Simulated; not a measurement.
Theory: DFT PBE, scalar-relativistic, plane waves, PAW, and for the lanthanide a 4f-in-core norm-conserving potential. Settings: cutoff 770 eV, Γ-centred meshes spaced at most about 0.3 Å⁻¹, and about 0.25 Å⁻¹ or finer for metals (2π included), Gaussian smearing. No spin polarisation.

All energies are static (0 K, no zero-point motion).

Two forms of Er₄Cl were relaxed alike.

A.

```yaml
crystal:
  lattice:
    - [-3.31305, 3.31305, 3.31305]
    - [3.31305, -3.31305, 3.31305]
    - [3.31305, 3.31305, -3.31305]
  atoms:
    - { symbol: Er, position: [0.50000, 0.50000, 0.50000] }
    - { symbol: Er, position: [0.50000, 0.00000, 0.00000] }
    - { symbol: Er, position: [0.00000, 0.00000, 0.50000] }
    - { symbol: Er, position: [0.00000, 0.50000, 0.00000] }
    - { symbol: Cl, position: [0.00000, 0.00000, 0.00000] }
```

B.

```yaml
crystal:
  lattice:
    - [5.19099, 0.00000, 0.00000]
    - [0.00000, 5.19099, 0.00000]
    - [0.00000, 0.00000, 5.19099]
  atoms:
    - { symbol: Er, position: [0.00000, 0.00000, 0.00000] }
    - { symbol: Er, position: [0.50000, 0.50000, 0.00000] }
    - { symbol: Er, position: [0.50000, 0.00000, 0.50000] }
    - { symbol: Er, position: [0.00000, 0.50000, 0.50000] }
    - { symbol: Cl, position: [0.50000, 0.50000, 0.50000] }
```

Question: Which form is favoured at zero pressure, and by what margin per atom?

Answer: B is lower, by 0.58 eV/atom. A has space group Im-3m (No. 229), 29.1 Å³/atom and no gap on its mesh; B has space group Pm-3m (No. 221), 28.0 Å³/atom and no gap. Counting Er atoms around Cl (those within 1.25 times the shortest such distance or 1.15 times the sum of covalent radii, 1.27 where that leaves under three), A has Cl 8 and B has Cl 6. The denser one is the lower, and pressure would at first widen the difference. In A, Er has 2 Cl at 2.87 Å and 6 Er at 3.31 Å; around Cl lie 8 Er at 2.87 Å. In B, Er on a site of symmetry m-3m has 12 Er at 3.67 Å; Er on a site of symmetry 4/mmm has 2 Cl at 2.60 Å and 12 Er at 3.67 Å; around Cl lie 6 Er at 2.60 Å. Both come from invented guesses.

Cells relaxed within their symmetry can be saddle points.

The lanthanide is trivalent by construction, without f bands, f moments or other valences.
